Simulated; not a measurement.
Level: r2SCAN, no spin polarisation; 500 eV; 7×7×8 Γ-centred mesh; fermi-dirac occupations (width 0.1 eV); the program, fixed geometry.

Computed maps in the lattice plane spanned by a (left to right, 5.55 Å, 17 points from zero) and b (bottom to top, 5.55 Å, 17 points from zero), 120° apart, at height 0.250 along c. The fields are smooth PAW ones with compensation charges, not the true ones near nuclei.

Valence density. Digits on a logarithmic scale: 0 up to 0.03 e/Å³, each further digit a factor of 1.6, 9 from 1.3 e/Å³ up:
```
56899875567656665
56788755555567876
56666555555689986
55555566556898976
66555666557899865
87556666557888656
86556665556776557
65555555555555556
55555556655555555
67765578655666555
88865687556666557
99865665556665578
89765555556655689
98656666555555689
76567887555555678
55689987556765666
45798986568865555
```

ELF. Ten even steps from '0' (0.14) to '9' (0.97):
```
05864772289624552
15888620133268885
14664100001686785
12210022004840684
56300232016734862
99302332027878626
98102220026764139
72000001222210038
22210038720000012
67641399810222002
87862699302332027
34862563002320167
06841221002200484
78514664100001686
85158886201332688
20586477228962455
02870386279951110
```

Task: The cell is H₃C₅. Which atoms lie within 0.2 Å of this plane, and where (fractions of a and b)?

Result: H at (0.61, 0.00), H at (0.00, 0.61), H at (0.39, 0.39), C at (0.25, 0.00), C at (0.00, 0.25), C at (0.75, 0.75). The whole cell:
```xyz
16
Lattice="5.5536 0.0000 0.0000 -2.7768 4.8095 0.0000 0.0000 0.0000 4.1519" Properties=species:S:1:pos:R:3 pbc="T T T"
C    -0.0003    3.2065    0.0000
C     2.7765    1.6030    2.0760
C     2.7771    1.6030    0.0000
C     0.0003    3.2065    2.0760
H     3.3877    0.0000    1.0380
H     1.6938    2.9338    3.1139
H    -1.6938    2.9338    1.0380
H     2.1659    0.0000    3.1139
H     1.0829    1.8757    1.0380
H    -1.0829    1.8757    3.1139
C     1.3884    0.0000    1.0380
C     0.6942    1.2024    3.1139
C    -0.6942    1.2024    1.0380
C     4.1652    0.0000    3.1139
C     2.0826    3.6071    1.0380
C    -2.0826    3.6071    3.1139
```

Origin: a known structure type with other elements, at an estimated volume, so it need not be a known compound. Caveats: atoms or cell far from equilibrium.

Cost: the run behind this (16 atoms in its input) took 57 s on one thread (processor not recorded). The program was a development build.
